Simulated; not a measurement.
YbAg: F interstitial

Computed with a plane-wave PAW code (scalar-relativistic, PAW set soft_2): PBE, no spin polarisation, 420 eV cutoff, k-mesh 3×3×3.

The relaxed host crystal (no gap at this level of theory):

```xyz
8
Lattice="7.5064 0.0000 0.0000 0.0000 4.6585 0.0000 0.0000 0.0000 5.9737" Properties=species:S:1:pos:R:3 pbc="T T T"
Yb    6.1633    1.1646    0.8144
Yb    2.4101    1.1646    2.1724
Yb    1.3431    3.4939    5.1593
Yb    5.0962    3.4939    3.8013
Ag   -0.2867    1.1646    3.8104
Ag    3.4665    1.1646    5.1502
Ag    7.7931    3.4939    2.1634
Ag    4.0399    3.4939    0.8235
```

Supercell of 32 atoms, rows of the matrix [[1,0,-1],[-1,0,-1],[0,2,1]] times the cell vectors; F interstitial at (0.156, 0.250, 0.000) in fractions of the cell above. Atoms are relaxed at the host's cell, from a start shaken by 0.05 Å near the defect.

Nearest atoms to the added F: relaxed Yb 2.35 Å, Yb 2.36 Å, Yb 2.43 Å, Yb 2.43 Å, Ag 2.98 Å.

```json
{"charge": "0", "gap of the cell on the mesh (eV)": "0.00"}
```

Formation energy of the neutral defect: -4.61 eV, taking atoms from and to the elements' standard states (no corrections for gases), so it belongs to those chemical potentials alone.

A negative value doesn't mean that the atoms enter by themselves: with the elements as reservoirs, compounds of them would form first.

Caveats: 4f shell without a U, which puts 4f levels too near the Fermi level; small supercell, so energies and levels can be off by tenths of an eV; one random start near the defect, so other minima are possible; the structure is a trial one, which the measured volume doesn't suit well.

Wall times, where recorded: PBE single point (32 atoms), 32 s; PBE cell relaxation (2 runs, 8 atoms), 75 s to 3 min each; PBE relaxation (33 atoms), 16 min. They ran on 8 threads of Intel Xeon Platinum 8259CL (Skylake/Cascade Lake). Launch command: `dft run input.yaml --threads 8 --pin off --max-ram 14336MiB --backend cpu --events-out ev --progress --plain --runs-dir out`. Each time covers all that its run computed. The machines were shared, so the times are rough. The program was a development build.
